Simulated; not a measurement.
Theory: DFT PBE, scalar-relativistic, plane waves, PAW. All cells share a 420 eV cutoff and Γ-centred k meshes spaced at most about 0.3 Å⁻¹ (about 0.25 or finer for metals, 2π included). No spin polarisation.

Each guess is relaxed in cell and atoms at zero pressure, on a coarse mesh first where it starts far from rest and then on a converged one. The steps can't lower the symmetry of the start, but it can rise. Energies are static (0 K, no zero-point motion).

Two unrelaxed guesses for Lu2SiF3:

Guess 1.

Space group I4/mmm (No. 139). a = 4.910 Å, b = 4.910 Å, c = 7.976 Å, α = 90.00°, β = 90.00°, γ = 90.00°
```csv
atom,site,symmetry,x,y,z
Lu,4e,4mm,0.5000,0.5000,0.3098
Si,2b,4/mmm,0.5000,0.5000,0.0000
F,4d,-4m2,0.0000,0.5000,0.2500
F,2a,4/mmm,0.0000,0.0000,0.0000
```

Guess 2.

Space group P6/mmm (No. 191). a = 5.490 Å, b = 5.490 Å, c = 3.823 Å, α = 90.00°, β = 90.00°, γ = 120.00°
| atom | site | symmetry | x | y | z |
| --- | --- | --- | --- | --- | --- |
| Lu | 2d | -6m2 | 0.3333 | 0.6667 | 0.5000 |
| Si | 1a | 6/mmm | 0.0000 | 0.0000 | 0.0000 |
| F | 3g | mmm | 0.5000 | 0.0000 | 0.5000 |

Question: Which guess leads to the lower structure, and by how much?

Answer: Guess 1 ends lower, by 111 meV/atom. Guess 1: I4/mmm at 16.0 Å³/atom → I4/mmm at 18.4 Å³/atom; Guess 2: P6/mmm at 16.6 Å³/atom → P6/mmm at 25.0 Å³/atom. The shortest distance is 2.08 Å (Lu–F) in the end of guess 1 and 2.09 Å (Lu–F) in the end of guess 2. End of guess 1. Conventional cell: a = 4.694 Å, c = 10.042 Å. Lu has 1 F at 2.08 Å, 4 F at 2.39 Å and 1 Si at 2.94 Å; Si has 2 Lu at 2.94 Å and 12 F at 3.32–3.44 Å; F on a site of symmetry -4m2 is surrounded by 4 Lu at 2.39 Å, 8 F at 3.32–3.44 Å and 4 Si at 3.44 Å; 1 more site not described. End of guess 2. Conventional cell: a = 7.226 Å, c = 3.317 Å. Lu has 3 F at 2.09 Å; Si is surrounded by 2 Si at 3.32 Å (long against the sum of covalent radii); F has 2 Lu at 2.09 Å.

Ends held by symmetry can be saddle points. Neither end is the lowest form computed: that has space group P6/mmm (No. 191) and lies 265 meV/atom below the better end. In I4/mmm, P6/mmm an odd number of electrons in the primitive cell allows no gap without spin; a larger cell or a magnetic state could open one. Some candidate types were left out of the draw beforehand, so a known form may be missing.
